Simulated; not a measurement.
# Energy, volume and coordination in AlIn₂Sb₃

Method: DFT PBE, scalar-relativistic, plane waves, PAW. Settings: cutoff 420 eV, Γ-centred meshes spaced at most about 0.3 Å⁻¹, and about 0.25 Å⁻¹ or finer for metals (2π included), Gaussian smearing. No spin polarisation.

Temperature and zero-point effects are left out. Rows are sorted by volume; energies count from the lowest form computed. Coordination counts Sb atoms around Al and In (those within 1.25 times the shortest such distance or 1.15 times the sum of covalent radii, 1.27 where that leaves under three; the shortest distance is added where it exceeds 1.18 times the sum of covalent radii; a slash parts the counts of unlike sites). The table shows 5 of 10 forms computed.

```tsv
row	form	source	atoms	coordination	V (Å³/atom)	gap on mesh (eV)	ΔE (meV/atom)
1	P6/mmm	invented	6	Al 12 from 4.1 Å, In 6	31.0	0	467
2	P4/mmm	invented	6	Al 2, In 2	32.1	0	?
3	I-4m2	invented	6	Al 4, In 4	34.2	0	0
4	P3m1	invented	12	Al 4, In 4	34.3	0	16
5	P4mm	invented	6	Al 5, In 4/5 from 3.3 Å	35.7	0	325
```

The cell of row 2:

```xyz
6
Lattice="5.8100 0.0000 0.0000 0.0000 5.8100 0.0000 0.0000 0.0000 5.7135" Properties=species:S:1:pos:R:3 pbc="T T T"
Al    0.0000    0.0000    2.8568
In    0.0000    2.9050    2.8568
In    2.9050    0.0000    2.8568
Sb    0.0000    0.0000    0.0000
Sb    2.9050    2.9050    2.8568
Sb    2.9050    2.9050    0.0000
```

Q: Estimate the missing energy, and say where the row ranks.

A: 0.54 eV/atom, which puts it above row 1, the highest in the table. Counting Sb atoms around Al and In, row 2 has Al 2, In 2 and the lowest form (row 3) has Al 4, In 4. Row 2 holds Sb–Sb chains (shortest 2.86 Å); in the lowest form (row 3) the shortest Sb–Sb distance is 4.39 Å.

An observed structure of this formula, if there is one, may be missing.

Spin–orbit coupling, which can matter for Sb, is left out. The zero gap of I-4m2, P3m1 may come from the functional, which often closes small gaps. Cells relaxed within their symmetry can be saddle points. Some structure types and database cells were kept out of the candidates from the start, so a known form may be missing.
